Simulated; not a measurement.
Ga2AsP: rattling a relaxed structure

The cell was found from a structure generator's guess, not taken from experiment.

The calculation used an electronic-structure code, DFT PBE, scalar-relativistic, plane waves, PAW. Settings: cutoff 420 eV, Γ-centred mesh 12×12×4 on the computed 4-atom cell, Gaussian smearing of 0.02 eV; no spin polarisation.

The cell below (4 atoms, space group P3m1 (No. 156)) is relaxed within its symmetry.

```
Ga P As
1.0
     3.96315    0.00000    0.00000
    -1.98158    3.43219    0.00000
     0.00000    0.00000    6.53430
Ga P As
2 1 1
Cartesian
  1.9816 1.1441 6.4838
  0.0000 0.0000 3.3190
  0.0000 0.0000 5.7141
  1.9816 1.1441 2.4393
```

For the test a repeat of it with 8 atoms (edges 3.96, 6.53, 6.86 Å) was strained at random (σ = 1.5 % a component), the atoms were moved at random (σ = 0.15 Å), and all was relaxed again on a coarse 4×2×2 mesh (in the run’s order of axes) with 0.10 eV smearing, with no symmetry imposed.

Q: Does it come back?

A: It returns, within 1 meV/atom of the unmoved cell on that mesh and with the same symmetry when read at 0.1 Å (Cm at 0.01 Å, so small strains and shifts remain). No instability shows in this cell; modes of other wave vectors, which need another repeat, aren't tested.

Wall time of the runs, where recorded: PBE single point (8 atoms), 9.7 s; PBE cell relaxation (2 runs, 4 to 8 atoms), 46 to 84 s each. They ran on one thread of Arm Neoverse V2. The times give a sense of scale, and aren't a controlled comparison. The hosts were shared, and the program was a development build.
